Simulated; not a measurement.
## Relaxing mercury (A15)

Computed with an electronic-structure code, DFT, LDA (PW92), plane waves (420 eV) with PAW, scalar-relativistic. The PAW files were generated under PBE, with cores re-solved for the functional.

k-point mesh 5×5×5, Fermi-Dirac smearing 0.1 eV, no spin polarisation. Cell and atoms relax.

Starting structure:

```yaml
crystal:
  lattice:
    - [5.6937108959, 0.0, 0.0]
    - [0.0, 5.6937108959, 0.0]
    - [0.0, 0.0, 5.6937108959]
  atoms:
    - { symbol: Hg, position: [0.0, 0.0, 0.0] }
    - { symbol: Hg, position: [0.5, 0.5, 0.5] }
    - { symbol: Hg, position: [0.25, 0.0, 0.5] }
    - { symbol: Hg, position: [0.75, 0.0, 0.5] }
    - { symbol: Hg, position: [0.5, 0.25, 0.0] }
    - { symbol: Hg, position: [0.5, 0.75, 0.0] }
    - { symbol: Hg, position: [0.0, 0.5, 0.25] }
    - { symbol: Hg, position: [0.0, 0.5, 0.75] }
hamiltonian:
  xc: lda
  pseudopotentials:
    kind: paw
    paw:
      Hg: "pseudopotentials/Hg.paw"
basis:
  ecutwfc: 420
  fft_grid_basis: typed
kpoints:
  mp_grid: { grid: [5, 5, 5], shift: [0, 0, 0] }
magnetization:
  spin_polarized: false
scf:
  occupations: { method: fermi_dirac, width: 0.1 }
relax:
  max_steps: 60
  f_tol: 0.01
  cell: {}
```

**Question.** What cell does the relaxation end in?

**Answer.** Pm-3n with a = 5.655 Å; 22.61 Å³ per atom against 23.07 at the start (-2.0 %).

**Question.** How much energy does the relaxation gain?

**Answer.** 1.3 meV per atom.

Path of the relaxation (the plane waves are chosen anew near the end, which can shift the energy a little):

```csv
step,E − E(final) (meV/atom),V (Å³/atom),P (GPa),max force (eV/Å)
0,1.26,23.073,-0.85,0.000
1,-0.12,22.558,0.10,0.000
2,-0.12,22.610,-0.01,0.000
3,0.00,22.610,0.00,0.000
```

Time and hardware: the run behind this (8 atoms in its input) needed 22 s of wall time on 2 threads (processor not recorded). The program was a development build.
